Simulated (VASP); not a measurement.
# Mesh, vacuum, cutoff and functional for a few sheets of PtSe2, part 4 of 5

How far does the level below the vacuum of a few sheets of PtSe2 depend on the numerical settings, and how far on the functional?

VASP 6.6.1, plane waves and PAW; the level of theory is named at each step.

So far, highest filled level below the vacuum (eV): step 2 (the base run) 4.89; step 3 (another mesh, mesh points along a 3, k-mesh 3×3×1) 5.07; step 11 (a lower cutoff, ENCUT 210) 4.89.

### 12. A lower cutoff, ENCUT 280

Level of this step: PBEsol; plane waves and PAW (Se, Pt) (VASP).

Contents of INCAR:

```
SYSTEM = PtSe2
PREC = Normal
ENCUT = 280
EDIFF = 1E-06
NELM = 120
ISMEAR = 0
SIGMA = 0.05
LREAL = .FALSE.
ALGO = Normal
GGA = PS
NBANDS = 28
LASPH = .TRUE.
LORBIT = 11
LWAVE = .FALSE.
LCHARG = .FALSE.
KPAR = 4
IDIPOL = 3
LDIPOL = .TRUE.
DIPOL = 0.5 0.5 0.5
LVHAR = .TRUE.
LVACPOTAV = .TRUE.
```

Contents of POSCAR:

```
PtSe2
1.0
    3.7240000000      0.0000000000      0.0000000000
   -1.8620000000      3.2250786040      0.0000000000
    0.0000000000      0.0000000000     22.5930000000
Se Pt
4 2
Direct
    0.3333333330      0.6666666670      0.6680387730
    0.6666666670      0.3333333330      0.5560129240
    0.3333333330      0.6666666670      0.4439870760
    0.6666666670      0.3333333330      0.3319612270
    0.0000000000      0.0000000000      0.6120258490
    0.0000000000      0.0000000000      0.3879741510
```

Contents of KPOINTS:

```
Automatic mesh
0
Gamma
9 9 1
0 0 0
```

PAW data sets: Se and Pt (PBE family, release 64).

Command:

```sh
mpirun -np 4 vasp_std
```

The program printed:

```text
[... set-up lines as in an earlier step ...]
 entering main loop
       N       E                     dE             d eps       ncg     rms          rms(c)
DAV:   1     0.254055650670E+03    0.25406E+03   -0.12626E+04   672   0.777E+02
DAV:   2    -0.998585285012E+01   -0.26404E+03   -0.25552E+03   932   0.199E+02
DAV:   3    -0.329131552072E+02   -0.22927E+02   -0.22517E+02   800   0.654E+01
DAV:   4    -0.334603159514E+02   -0.54716E+00   -0.54460E+00   844   0.107E+01
[...]
DAV:  22    -0.316731205086E+02   -0.17889E-05   -0.10462E-07   448   0.118E-03    0.781E-04
DAV:  23    -0.316731223138E+02   -0.18052E-05   -0.30613E-08   424   0.660E-04    0.761E-04
DAV:  24    -0.316731230861E+02   -0.77230E-06   -0.22280E-08   416   0.568E-04
 [... a notice as in an earlier step ...]

   1 F= -.31673123E+02 E0= -.31673123E+02  d E =-.639146E-09
```

Wall time 14 s (4 MPI ranks of Intel Xeon Platinum 8259CL at 2.50GHz (Skylake/Cascade Lake), shared host); peak memory 0.68 GiB.

OUTCAR, selected parts (step 12):

```text
  Total        0.9256876      0.9256876      1.0097636      0.0000000      0.0000000      0.0000000
  in kB        5.4657675      5.4657675      5.9621986      0.0000000      0.0000000      0.0000000
  external PRESSURE =       5.6312445 kB  Pullay stress =       0.0000000 kB

 POSITION                                       TOTAL-FORCE (eV/Angst)
 -----------------------------------------------------------------------------------
     -0.00000      2.15005     15.09300        -0.000000      0.000000      0.312161
      1.86200      1.07503     12.56200         0.000000      0.000000     -0.153745
     -0.00000      2.15005     10.03100        -0.000000      0.000000      0.153745
      1.86200      1.07503      7.50000         0.000000      0.000000     -0.312161
      0.00000      0.00000     13.82750        -0.000000      0.000000     -0.178793
      0.00000      0.00000      8.76550        -0.000000     -0.000000      0.178793
 -----------------------------------------------------------------------------------
    total drift:                               -0.000000     -0.000000      0.000000

  FREE ENERGIE OF THE ION-ELECTRON SYSTEM (eV)
  ---------------------------------------------------
  free  energy   TOTEN  =       -31.6731230861 eV

  energy  without entropy=      -31.6731230855  energy(sigma->0) =      -31.67312309

[... 1 part as in an earlier step ...]

[... 2 further parts left out ...]
[key lines of the parts left out:]
E-fermi :   0.2901
```

This step gave:

```
electronic cycles                                 : 24
free energy (TOTEN)                               : -31.67 eV
Fermi energy                                      : 0.2901 eV
vacuum levels                                     : 4.975, 4.975 eV
ionisation potentials of the upper and lower face : 4.883, 4.883 eV
electron affinities of the upper and lower face   : 4.487, 4.487 eV
highest filled level below the vacuum             : 4.883 eV
gap on the k-mesh                                 : 0.3961 eV
least direct gap on the k-mesh                    : 0.8635 eV
```

Against the base run its depth below the vacuum changes by -0.00 eV and the energy by -3.7 meV an atom.

### 13. Another smearing width, SIGMA 0.02

The width trades sharpness at the Fermi level against the mesh needed.

INCAR, as its differences from that of step 12:

```diff
@@ -2,3 +2,3 @@
 PREC = Normal
-ENCUT = 280
+ENCUT = 350
 EDIFF = 1E-06
@@ -6,3 +6,3 @@
 ISMEAR = 0
-SIGMA = 0.05
+SIGMA = 0.02
 LREAL = .FALSE.
```

POSCAR is that of step 12.

KPOINTS is that of step 12.

Command:

```sh
mpirun -np 4 vasp_std
```

The program printed:

```text
[... set-up lines as in an earlier step ...]
 entering main loop
       N       E                     dE             d eps       ncg     rms          rms(c)
DAV:   1     0.277211506723E+03    0.27721E+03   -0.14322E+04   672   0.931E+02
DAV:   2    -0.691811760638E+01   -0.28413E+03   -0.27488E+03   936   0.212E+02
DAV:   3    -0.328032169933E+02   -0.25885E+02   -0.25439E+02   812   0.705E+01
[... 2 cycles as in an earlier step ...]
DAV:   6    -0.320615188417E+02    0.14037E+01   -0.99972E+00   752   0.247E+01    0.104E+01
DAV:   7    -0.317742021501E+02    0.28732E+00   -0.29095E+00   728   0.141E+01    0.445E+00
DAV:   8    -0.316598871971E+02    0.11431E+00   -0.24899E-01   740   0.397E+00    0.110E+00
DAV:   9    -0.316502378286E+02    0.96494E-02   -0.65990E-02   764   0.183E+00    0.290E-01
[...]
DAV:  22    -0.316508812241E+02   -0.27943E-05   -0.14074E-07   484   0.115E-03    0.345E-04
DAV:  23    -0.316508841404E+02   -0.29164E-05   -0.50758E-08   436   0.782E-04    0.314E-04
DAV:  24    -0.316508849796E+02   -0.83920E-06   -0.27037E-08   424   0.654E-04
 [... a notice as in an earlier step ...]

   1 F= -.31650885E+02 E0= -.31650885E+02  d E =-.657881E-18
```

It took 18 s on 4 MPI ranks; peak memory 0.81 GiB; 69 s of CPU time.

OUTCAR, selected parts (step 13):

```text
  Total        0.8522963      0.8522963      0.9135289     -0.0000000      0.0000000      0.0000000
  in kB        5.0324251      5.0324251      5.3939758     -0.0000000      0.0000000      0.0000000
  external PRESSURE =       5.1529420 kB  Pullay stress =       0.0000000 kB

 POSITION                                       TOTAL-FORCE (eV/Angst)
 -----------------------------------------------------------------------------------
     -0.00000      2.15005     15.09300        -0.000000      0.000000      0.313911
      1.86200      1.07503     12.56200         0.000000      0.000000     -0.155275
     -0.00000      2.15005     10.03100        -0.000000      0.000000      0.155275
      1.86200      1.07503      7.50000         0.000000     -0.000000     -0.313911
      0.00000      0.00000     13.82750         0.000000      0.000000     -0.180337
      0.00000      0.00000      8.76550         0.000000      0.000000      0.180337
 -----------------------------------------------------------------------------------
    total drift:                               -0.000000      0.000000      0.000000

  FREE ENERGIE OF THE ION-ELECTRON SYSTEM (eV)
  ---------------------------------------------------
  free  energy   TOTEN  =       -31.6508849796 eV

  energy  without entropy=      -31.6508849796  energy(sigma->0) =      -31.65088498

[... 2 parts as in an earlier step ...]

[... 1 further part left out ...]
[key lines of the parts left out:]
E-fermi :   0.2097
```

Numbers from this step:

| Item | Value |
| --- | --- |
| free energy (TOTEN) | -31.65 eV |
| Fermi energy | 0.2097 eV |
| vacuum levels | 4.978, 4.978 eV |
| ionisation potentials of the upper and lower face | 4.886, 4.886 eV |
| electron affinities of the upper and lower face | 4.492, 4.492 eV |
| highest filled level below the vacuum | 4.886 eV |
| gap on the k-mesh | 0.3944 eV |
| least direct gap on the k-mesh | 0.8621 eV |

Against the base run its depth below the vacuum changes by +0.00 eV and the energy by +0.0 meV an atom.

### 14. Another smearing width, SIGMA 0.4

INCAR, as its differences from that of step 13:

```diff
@@ -6,3 +6,3 @@
 ISMEAR = 0
-SIGMA = 0.02
+SIGMA = 0.4
 LREAL = .FALSE.
```

POSCAR is that of step 13.

KPOINTS is that of step 13.

Command:

```sh
mpirun -np 4 vasp_std
```

The program printed:

```text
[... set-up lines as in an earlier step ...]
 entering main loop
       N       E                     dE             d eps       ncg     rms          rms(c)
DAV:   1     0.277141915417E+03    0.27714E+03   -0.14322E+04   672   0.931E+02
DAV:   2    -0.697548388812E+01   -0.28412E+03   -0.27481E+03   936   0.212E+02
DAV:   3    -0.328064311899E+02   -0.25831E+02   -0.25298E+02   812   0.704E+01
DAV:   4    -0.334558139001E+02   -0.64938E+00   -0.64525E+00   876   0.117E+01
[...]
DAV:  22    -0.316746953725E+02   -0.19495E-05   -0.18377E-07   436   0.199E-03    0.270E-04
DAV:  23    -0.316746975134E+02   -0.21409E-05   -0.85011E-08   424   0.110E-03    0.450E-04
DAV:  24    -0.316746981960E+02   -0.68258E-06   -0.29910E-08   420   0.737E-04
 [... a notice as in an earlier step ...]

   1 F= -.31674698E+02 E0= -.31639113E+02  d E =-.711704E-01
```

It took 19 s on 4 MPI ranks; peak memory 0.83 GiB.

Parts of OUTCAR (step 14):

```text
  Total        0.9104469      0.9104469      0.8462042     -0.0000000      0.0000000      0.0000000
  in kB        5.3757779      5.3757779      4.9964536     -0.0000000      0.0000000      0.0000000
  external PRESSURE =       5.2493364 kB  Pullay stress =       0.0000000 kB

 POSITION                                       TOTAL-FORCE (eV/Angst)
 -----------------------------------------------------------------------------------
     -0.00000      2.15005     15.09300         0.000000      0.000000      0.343937
      1.86200      1.07503     12.56200         0.000000      0.000000     -0.179390
     -0.00000      2.15005     10.03100        -0.000000      0.000000      0.179390
      1.86200      1.07503      7.50000        -0.000000     -0.000000     -0.343937
      0.00000      0.00000     13.82750         0.000000      0.000000     -0.226754
      0.00000      0.00000      8.76550        -0.000000      0.000000      0.226754
 -----------------------------------------------------------------------------------
    total drift:                               -0.000000      0.000000      0.000000

  FREE ENERGIE OF THE ION-ELECTRON SYSTEM (eV)
  ---------------------------------------------------
  free  energy   TOTEN  =       -31.6746981960 eV

  energy  without entropy=      -31.6035277828  energy(sigma->0) =      -31.63911299

[... 2 parts as in an earlier step ...]

[... 1 further part left out ...]
[key lines of the parts left out:]
E-fermi :   0.1625
```

The gap is under twice the smearing width, so the edge states are partly filled and the run can't tell a small gap from a semimetal.

Numbers from this step:

```
free energy (TOTEN)                               : -31.67 eV
energy at zero smearing                           : -31.64 eV
Fermi energy                                      : 0.1625 eV
vacuum levels                                     : 4.983, 4.983 eV
ionisation potentials of the upper and lower face : 4.910, 4.910 eV
electron affinities of the upper and lower face   : 4.499, 4.499 eV
highest filled level below the vacuum             : 4.910 eV
gap on the k-mesh                                 : 0.4104 eV
least direct gap on the k-mesh                    : 0.8726 eV
```

Against the base run its depth below the vacuum changes by +0.02 eV and the energy by +2.0 meV an atom.

### 15. Another level, functional LDA, disp none

This step: LDA; plane waves and PAW (Se, Pt) (VASP 6.6.1).

Beside the numerical settings stands the choice of exchange and correlation.

INCAR, as its differences from that of step 14:

```diff
@@ -6,6 +6,6 @@
 ISMEAR = 0
-SIGMA = 0.4
+SIGMA = 0.05
 LREAL = .FALSE.
 ALGO = Normal
-GGA = PS
+GGA = CA
 NBANDS = 28
```

POSCAR is that of step 14.

KPOINTS is that of step 14.

Command:

```sh
mpirun -np 4 vasp_std
```

The program printed:

```text
[banner, memory and clock lines left out]
running    4 mpi-ranks, on    1 nodes
 distrk:  each k-point on    1 cores,    4 groups
 distr:  one band on    1 cores,    1 groups

 POSCAR found type information on POSCAR SePt
 POSCAR found :  2 types and       6 ions
 [... a notice as in an earlier step ...]

 LDA part: xc-table for (Slater(with rela. corr.)+CA(PZ))
 , standard interpolation
 POSCAR, INCAR and KPOINTS ok, starting setup
 FFT: planning ... GRIDC
 FFT: planning ... GRID_SOFT
 FFT: planning ... GRID
 WAVECAR not read
 entering main loop
       N       E                     dE             d eps       ncg     rms          rms(c)
DAV:   1     0.275728803068E+03    0.27573E+03   -0.14327E+04   672   0.931E+02
DAV:   2    -0.925453793861E+01   -0.28498E+03   -0.27577E+03   936   0.212E+02
DAV:   3    -0.354950942613E+02   -0.26241E+02   -0.25795E+02   820   0.711E+01
DAV:   4    -0.361277748758E+02   -0.63268E+00   -0.62867E+00   860   0.117E+01
DAV:   5    -0.361412233338E+02   -0.13448E-01   -0.13431E-01   856   0.163E+00    0.194E+01
DAV:   6    -0.344618120780E+02    0.16794E+01   -0.11923E+01   752   0.268E+01    0.101E+01
DAV:   7    -0.340972159030E+02    0.36460E+00   -0.34140E+00   724   0.153E+01    0.444E+00
DAV:   8    -0.339727636570E+02    0.12445E+00   -0.28296E-01   756   0.409E+00    0.123E+00
DAV:   9    -0.339600451212E+02    0.12719E-01   -0.70956E-02   760   0.192E+00    0.294E-01
DAV:  10    -0.339604402325E+02   -0.39511E-03   -0.51438E-03   780   0.401E-01    0.260E-01
DAV:  11    -0.339606995994E+02   -0.25937E-03   -0.56086E-04   812   0.162E-01    0.211E-01
DAV:  12    -0.339609092652E+02   -0.20967E-03   -0.16993E-03   760   0.254E-01    0.226E-01
DAV:  13    -0.339606818922E+02    0.22737E-03   -0.19329E-04   724   0.679E-02    0.155E-01
DAV:  14    -0.339605457822E+02    0.13611E-03   -0.22709E-04   748   0.573E-02    0.685E-02
DAV:  15    -0.339605393681E+02    0.64141E-05   -0.11743E-05   844   0.150E-02    0.469E-02
DAV:  16    -0.339605352861E+02    0.40820E-05   -0.21589E-05   704   0.174E-02    0.175E-02
DAV:  17    -0.339605447207E+02   -0.94346E-05   -0.21896E-05   712   0.170E-02    0.115E-02
DAV:  18    -0.339605505434E+02   -0.58227E-05   -0.96982E-07   544   0.461E-03    0.126E-02
DAV:  19    -0.339605535455E+02   -0.30021E-05   -0.32054E-06   604   0.720E-03    0.128E-03
DAV:  20    -0.339605553457E+02   -0.18002E-05   -0.10150E-06   468   0.451E-03    0.548E-03
DAV:  21    -0.339605566841E+02   -0.13384E-05   -0.44394E-07   460   0.304E-03    0.146E-03
DAV:  22    -0.339605574977E+02   -0.81359E-06   -0.39698E-07   448   0.242E-03
 [... a notice as in an earlier step ...]

   1 F= -.33960557E+02 E0= -.33960557E+02  d E =-.398075E-08
```

It took 15 s on 4 MPI ranks; peak memory 0.72 GiB.

OUTCAR, selected parts (step 15):

```text
   NELECT =      44.0000    total number of electrons

 E-fermi :   0.0971

 k-point     1 :       0.0000    0.0000    0.0000
  band No.  band energies     occupation
    ...
     18      -1.2366      2.00000
     19      -1.2366      2.00000
     20      -1.0054      2.00000
     21      -1.0054      2.00000
     22      -0.4153      2.00000
     23       1.8299      0.00000
     24       1.8299      0.00000
     25       2.2461      0.00000
     26       2.2461      0.00000
     27       3.7543      0.00000
    ...

  Total       -0.6189822     -0.6189822     -0.1810667      0.0000000     -0.0000000     -0.0000000
  in kB       -3.6548102     -3.6548102     -1.0691171      0.0000000     -0.0000000     -0.0000000
  external PRESSURE =      -2.7929125 kB  Pullay stress =       0.0000000 kB

 POSITION                                       TOTAL-FORCE (eV/Angst)
 -----------------------------------------------------------------------------------
     -0.00000      2.15005     15.09300         0.000000      0.000000      0.152649
      1.86200      1.07503     12.56200        -0.000000      0.000000     -0.083103
     -0.00000      2.15005     10.03100        -0.000000     -0.000000      0.083103
      1.86200      1.07503      7.50000        -0.000000     -0.000000     -0.152649
      0.00000      0.00000     13.82750         0.000000     -0.000000     -0.190622
      0.00000      0.00000      8.76550        -0.000000      0.000000      0.190622
 -----------------------------------------------------------------------------------
    total drift:                               -0.000000      0.000000      0.000000

  FREE ENERGIE OF THE ION-ELECTRON SYSTEM (eV)
  ---------------------------------------------------
  free  energy   TOTEN  =       -33.9605574977 eV

  energy  without entropy=      -33.9605574937  energy(sigma->0) =      -33.96055750

 vacuum level on the upper side and lower side of the slab         5.010         5.010

[... 9 parts as in an earlier step ...]

[... 9 further parts left out ...]
```

The PAW data sets were made with PBE, though LDA sets exist; this is a small mismatch.

Numbers from this step:

- electronic cycles: 22
- free energy (TOTEN): -33.96 eV
- Fermi energy: 0.0971 eV
- vacuum levels: 5.01, 5.01 eV
- ionisation potentials of the upper and lower face: 5.099, 5.099 eV
- electron affinities of the upper and lower face: 4.727, 4.727 eV
- highest filled level below the vacuum: 5.099 eV
- gap on the k-mesh: 0.3723 eV
- least direct gap on the k-mesh: 0.8387 eV

Force by atom:

| atom | x (eV/Å) | y (eV/Å) | z (eV/Å) | size |
| --- | --- | --- | --- | --- |
| Se1 | 0.000 | 0.000 | 0.153 | 0.153 |
| Se2 | 0.000 | 0.000 | -0.083 | 0.083 |
| Se3 | 0.000 | 0.000 | 0.083 | 0.083 |
| Se4 | 0.000 | 0.000 | -0.153 | 0.153 |
| Pt5 | 0.000 | 0.000 | -0.191 | 0.191 |
| Pt6 | 0.000 | 0.000 | 0.191 | 0.191 |

Against the base run its depth below the vacuum changes by +0.21 eV.

### 16. Another level, functional PBE, disp none

This step: PBE; plane waves and PAW (Se, Pt) (VASP 6.6.1).

INCAR, as its differences from that of step 15:

```diff
@@ -9,3 +9,3 @@
 ALGO = Normal
-GGA = CA
+GGA = PE
 NBANDS = 28
```

POSCAR is that of step 15.

KPOINTS is that of step 15.

Command:

```sh
mpirun -np 4 vasp_std
```

The program printed:

```text
[banner, memory and clock lines left out]
running    4 mpi-ranks, on    1 nodes
[...]
LDA part: xc-table for (Slater+PW92), standard interpolation
 POSCAR, INCAR and KPOINTS ok, starting setup
[...]
entering main loop
       N       E                     dE             d eps       ncg     rms          rms(c)
DAV:   1     0.279603726309E+03    0.27960E+03   -0.14310E+04   672   0.931E+02
DAV:   2    -0.378254697324E+01   -0.28339E+03   -0.27372E+03   936   0.211E+02
DAV:   3    -0.294693985664E+02   -0.25687E+02   -0.25259E+02   828   0.702E+01
DAV:   4    -0.300818483550E+02   -0.61245E+00   -0.60832E+00   876   0.114E+01
[...]
DAV:  22    -0.284354416306E+02   -0.12681E-05   -0.53072E-07   460   0.276E-03    0.286E-03
DAV:  23    -0.284354427415E+02   -0.11109E-05   -0.22625E-07   424   0.222E-03    0.657E-04
DAV:  24    -0.284354433530E+02   -0.61155E-06   -0.36064E-08   412   0.843E-04
 [... a notice as in an earlier step ...]

   1 F= -.28435443E+02 E0= -.28435443E+02  d E =-.219725E-10
```

It took 19 s on 4 MPI ranks; peak memory 0.81 GiB; 70 s of CPU time.

Parts of OUTCAR (step 16):

```text
  Total        4.7094321      4.7094321      3.8900864      0.0000000      0.0000000      0.0000000
  in kB       27.8070710     27.8070710     22.9692040      0.0000000      0.0000000      0.0000000
  external PRESSURE =      26.1944487 kB  Pullay stress =       0.0000000 kB

 POSITION                                       TOTAL-FORCE (eV/Angst)
 -----------------------------------------------------------------------------------
     -0.00000      2.15005     15.09300         0.000000      0.000000      0.772597
      1.86200      1.07503     12.56200         0.000000      0.000000     -0.411012
     -0.00000      2.15005     10.03100        -0.000000     -0.000000      0.411012
      1.86200      1.07503      7.50000        -0.000000     -0.000000     -0.772597
      0.00000      0.00000     13.82750         0.000000      0.000000     -0.152118
      0.00000      0.00000      8.76550        -0.000000     -0.000000      0.152118
 -----------------------------------------------------------------------------------
    total drift:                               -0.000000      0.000000      0.000000

  FREE ENERGIE OF THE ION-ELECTRON SYSTEM (eV)
  ---------------------------------------------------
  free  energy   TOTEN  =       -28.4354433530 eV

  energy  without entropy=      -28.4354433530  energy(sigma->0) =      -28.43544335

[... 2 parts as in an earlier step ...]

[... 1 further part left out ...]
[key lines of the parts left out:]
E-fermi :   0.3774
```

Against the base run its depth below the vacuum changes by -0.03 eV.

(Part 4 of 5 ends here.)

[Lines on the potential files, build, host, timing and source positions are cut from VASP's logs without a mark.]

[Logs are printed without paths, hosts, clocks, repeated set-up lines and the standing remarks that a program may print on its own settings, such as how far it seeks lower states.]

[Hosts, paths, dates, database ids (printed as entryN), source tags and the programs' standing remarks are cut or masked in the printed files.]

[In band tables of VASP the shares of atoms and orbitals are scaled to a sum of 1 inside the atoms' spheres.]

[Runs that stopped without an error message from VASP are left out.]
